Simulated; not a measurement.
**SrO (rocksalt): from the first guess to the electronic structure**

What volume does SrO (rocksalt) take, and is it a metal or an insulator at this level? The pressure is brought towards zero step by step, and the electronic structure follows.

Method: DFT PBE, scalar-relativistic, plane waves, PAW.

1 further run of the same task is left out (it didn't finish). Runs told in other sessions of the task aren't counted.

### Step 1. The starting structure

The structure is cubic, space group Fm-3m (No. 225). Conventional cell: a = 5.157 Å, b = 5.157 Å, c = 5.157 Å, α = 90.00°, β = 90.00°, γ = 90.00°. Sr (site symmetry m-3m) is surrounded by 6 O at 2.58 Å. O (site symmetry m-3m) has 6 Sr at 2.58 Å in its first shell of neighbours.

Structure file:

```cif
data_structure
_symmetry_space_group_name_H-M 'P 1'
_symmetry_Int_Tables_number 1
_cell_length_a 3.6463
_cell_length_b 3.6463
_cell_length_c 3.6463
_cell_angle_alpha 60.000
_cell_angle_beta 60.000
_cell_angle_gamma 60.000
_cell_volume 34.28
loop_
_atom_site_label
_atom_site_type_symbol
_atom_site_fract_x
_atom_site_fract_y
_atom_site_fract_z
_atom_site_occupancy
Sr1 Sr 0.50000 0.50000 0.50000 1
O1 O 0.00000 0.00000 0.00000 1
```

### Step 2. The first run

input.yaml reads:

```yaml
crystal:
  lattice:
    - [0.0, 2.5783366668, 2.5783366668]
    - [2.5783366668, 0.0, 2.5783366668]
    - [2.5783366668, 2.5783366668, 0.0]
  atoms:
    - { symbol: Sr, position: [0.5, 0.5, 0.5] }
    - { symbol: O, position: [0.0, 0.0, 0.0] }
basis:
  ecutwfc: 420
  ecutrho_ratio: 4
kpoints:
  mp_grid: { grid: [12, 12, 12] }
hamiltonian:
  xc: pbe
scf:
  occupations: { method: gaussian, width: 0.05 }
output:
  forces: true
  stress: true
  eigenvalues: true
```

On the command line:

```console
$ dft run input.yaml --threads 2 --pin off --max-ram 2662MiB --backend cpu --events-out ev --progress --plain --runs-dir out
```

Further steps of the session: A step to a new volume; A step to a new volume; The electronic structure.

**Question.** What will these runs give? Wanted: space group; conventional cell; volume; pressure; gap; Bader charges; highest ELF outside the cores.

The runs gave:

| quantity | value |
| --- | --- |
| space group | Fm-3m (No. 225) |
| conventional cell | a = 5.195 Å, b = 5.195 Å, c = 5.195 Å, α = 90.00°, β = 90.00°, γ = 90.00° |
| volume | 17.526 Å³/atom |
| pressure | 0.00 GPa |
| gap | 3.33 eV on the path, indirect |
| Bader charges | Sr +1.49; O -1.49 e |
| highest ELF outside the cores | 0.83, about 0.6 Å from O |

What this shows: Over the 3 runs shown the cell moved from 17.14 to 17.53 Å³/atom, a change of +2.2 %, where the pressure is zero within 0.01 GPa. The valence top lies at Γ and the conduction bottom at X, 3.33 eV higher: an indirect gap; the top 0.3 eV of the valence band is led by O 2p (98 % of the projected weight), the lowest 1.5 eV of the conduction band by Sr 5s (56 % of the projected weight, then O 2p with 26 %). It is the Kohn-Sham gap of a semilocal functional; such gaps usually fall short of measured ones. Bader charges of up to 1.5 e point to largely ionic bonding. ELF agrees: its highest values form a closed shell around O. Sr gives up the most charge, +1.49 e by Bader's partition. Measured lattice constant a of SrO: 5.1602 Å (298.15 K; a printed reference work, data compilation). This calculation gives 5.195 Å (+0.7 %). The calculation is for 0 K without zero-point motion.

**Sources of the measured values.**

A printed reference work, data compilation reports, for a bulk crystal of SrO at 298.15 K: lattice constant a 5.1602 Å.

Run times: 4 timed runs behind this (PBE single point; inputs of 2 atoms) took 0.99 to 8 s of wall time each, on 2 threads of Arm Neoverse V1. The hosts were shared with other jobs. The program was a development build.
